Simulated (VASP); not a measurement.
BeSe, 16 atoms in the cell. The typed cell holds 16 atoms: a = 7.300 Å, b = 7.300 Å, c = 7.300 Å, α = 60.00°, β = 60.00°, γ = 60.00°. The cell was built by a generator and needn't be a form met in nature.

```yaml
Program: VASP 6.6.1
Task: single point
Functional: PBE
Potentials_or_basis: VASP PAW PBE potentials, release 64 (Be, Se)
Cutoff: 520 eV
k_mesh: 2 × 2 × 2
Occupations: fermi-dirac, width 0.052 eV
Spin: no spin polarisation
Dipole_correction: no
Further_INCAR_settings: LREAL = Auto; ALGO = Fast; EDIFF = 1e-06; NBANDS = 46
```

Potentials or basis: VASP PAW PBE potentials, release 64 (Be, Se).

Command:

```bash
$ cat potpaw_PBE.64/Be/POTCAR potpaw_PBE.64/Se/POTCAR > POTCAR
$ mpirun -np 1 vasp_std > vasp.out
```

Hardware: 1 thread of Intel(R) Xeon(R) Platinum 8559C (Emerald Rapids), on a shared host.

Question: Estimate the wall time of this run.

Answer: Run time: 2.4 min on 1 thread of Intel(R) Xeon(R) Platinum 8559C (Emerald Rapids), with other jobs on the host, peak memory 0.4 GiB. Counts: scf iterations 14, k points 8.
